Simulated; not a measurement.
Level of theory: DFT PBE, scalar-relativistic, plane waves, PAW. All cells share a 420 eV cutoff and Γ-centred k meshes spaced at most about 0.3 Å⁻¹ (about 0.25 or finer for metals, 2π included). No spin polarisation.

Each guess is relaxed in cell and atoms at zero pressure, on a coarse mesh first where it starts far from rest and then on a converged one. The steps can't lower the symmetry of the start, but it can rise. Energies are static (0 K, no zero-point motion).

Two unrelaxed guesses for HfAl3O4:

A.

```cif
data_structure
_symmetry_space_group_name_H-M 'Im-3m'
_symmetry_Int_Tables_number 229
_cell_length_a 6.2221
_cell_length_b 6.2221
_cell_length_c 6.2221
_cell_angle_alpha 90.000
_cell_angle_beta 90.000
_cell_angle_gamma 90.000
_cell_volume 240.89
loop_
_atom_site_label
_atom_site_type_symbol
_atom_site_symmetry_multiplicity
_atom_site_Wyckoff_symbol
_atom_site_fract_x
_atom_site_fract_y
_atom_site_fract_z
_atom_site_occupancy
Hf1 Hf 2 a 0.00000 0.00000 0.00000 1
Al1 Al 6 b 0.50000 0.00000 0.00000 1
O1 O 8 c 0.25000 0.25000 0.25000 1
```

B.

```cif
data_structure
_symmetry_space_group_name_H-M 'P-43m'
_symmetry_Int_Tables_number 215
_cell_length_a 4.8420
_cell_length_b 4.8420
_cell_length_c 4.8420
_cell_angle_alpha 90.000
_cell_angle_beta 90.000
_cell_angle_gamma 90.000
_cell_volume 113.52
loop_
_atom_site_label
_atom_site_type_symbol
_atom_site_symmetry_multiplicity
_atom_site_Wyckoff_symbol
_atom_site_fract_x
_atom_site_fract_y
_atom_site_fract_z
_atom_site_occupancy
Hf1 Hf 1 a 0.00000 0.00000 0.00000 1
Al1 Al 3 d 0.00000 0.00000 0.50000 1
O1 O 4 e 0.74351 0.74351 0.25649 1
```

Question: Where do they end, and which end is lower?

Answer: B ends lower, by 67 meV/atom. A: Im-3m at 15.1 Å³/atom → Im-3m at 10.9 Å³/atom; B: P-43m at 14.2 Å³/atom → P-43m at 27.0 Å³/atom. Counting O atoms around Al and Hf (those within 1.25 times the shortest such distance or 1.15 times the sum of covalent radii; the shortest distance is added where it is long for a bond), the end of A has Hf 8, Al 8 from 2.4 Å and the end of B has Hf 4, Al 4 from 2.5 Å. End of A. Conventional cell: a = 5.594 Å. Hf is surrounded by 8 O at 2.42 Å and 6 Al at 2.80 Å; Al has 8 O at 2.42 Å, 2 Hf at 2.80 Å and 4 Al at 2.80 Å; O is surrounded by 2 Hf at 2.42 Å, 6 Al at 2.42 Å and 6 O at 2.80 Å. End of B. Conventional cell: a = 5.997 Å. Around Hf lie 4 O at 1.96 Å and 6 Al at 3.00 Å; Al has 4 O at 2.46 Å and 2 Hf at 3.00 Å; O has 1 Hf at 1.96 Å and 3 Al at 2.46 Å.

Ends held by symmetry can be saddle points. These runs have no spin–orbit coupling, which can matter for Hf. In P-43m, Im-3m an odd number of electrons in the primitive cell allows no gap without spin; a larger cell or a magnetic state could open one. A magnetic state wasn't ruled out in cells without spin, among them P-43m, Im-3m.
